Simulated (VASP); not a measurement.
Crystal: SnS.

```
Sn S
1.0
     3.66318    0.00000    0.00000
     0.00000    3.66318    0.00000
     0.00000    0.00000    3.66318
Sn S
1 1
Direct
  0.00000 0.00000 0.00000
  0.50000 0.50000 0.50000
```

The cell was built by a generator and needn't be a form met in nature.

| Property | Result |
| --- | --- |
| Program | VASP 6.6.1 |
| Task | relaxation of cell and atoms |
| Functional | LDA |
| Potentials or basis | VASP PAW LDA potentials, release 64 (Sn_d, S) |
| Cutoff | 600 eV |
| k mesh | 7 × 7 × 7 |
| Occupations | fermi-dirac, width 0.05 eV |
| Spin | no spin polarisation |

At the start: pressure -8.8 GPa; volume 24.58 Å³/atom.

Where does the relaxation end?

Over 18 steps the energy falls by 122.0 meV/atom and the volume is 20.67 Å³/atom (-15.9 %); space group Pm-3m (No. 221, to 0.05 Å).

Step by step:
| step | energy change (eV) | largest force (eV/Å) | pressure (GPa) | volume (Å³) |
| --- | --- | --- | --- | --- |
| 1 | 0.0000 | 0.0000 | -8.80 | 49.16 |
| 2 | -0.2366 | 0.0000 | 2.04 | 40.17 |
| 3 | -0.2439 | 0.0000 | 0.08 | 41.30 |
| 4 | -0.2439 | 0.0000 | -0.15 | 41.45 |
| 5 | -0.2439 | 0.0000 | -0.15 | 41.44 |
| 6 | -0.2439 | 0.0000 | -0.13 | 41.44 |
| 7 | -0.2439 | 0.0000 | -0.14 | 41.44 |
| 8 | -0.2439 | 0.0000 | -0.14 | 41.44 |
| 9 | -0.2439 | 0.0000 | -0.15 | 41.44 |
| 10 | -0.2439 | 0.0000 | -0.15 | 41.44 |
| 11 | -0.2439 | 0.0000 | -0.15 | 41.44 |
| 12 | -0.2439 | 0.0000 | -0.13 | 41.44 |
| 13 | -0.2439 | 0.0000 | -0.12 | 41.43 |
| 14 | -0.2439 | 0.0000 | -0.10 | 41.42 |
| 15 | -0.2439 | 0.0000 | -0.09 | 41.41 |
| 16 | -0.2439 | 0.0000 | -0.04 | 41.37 |
| 17 | -0.2439 | 0.0000 | 0.06 | 41.31 |
| 18 | -0.2439 | 0.0000 | 0.00 | 41.35 |

Final structure:
```xyz
2
Lattice="3.4579 0.0000 0.0000 0.0000 3.4579 0.0000 0.0000 0.0000 3.4579" Properties=species:S:1:pos:R:3 pbc="T T T"
Sn    0.0000    0.0000    0.0000
S     1.7290    1.7290    1.7290
```

Caveat: the volume moved by over 15 % at a fixed basis, so the end points are rough.

Run time: the LDA cell relaxation behind this (2 atoms in its input) needed 2.2 min on one MPI rank of AMD EPYC 7R43 (Zen 3). The command was `mpirun -np 1 vasp_std > vasp.out`. The host was shared with other jobs, which can slow a run.
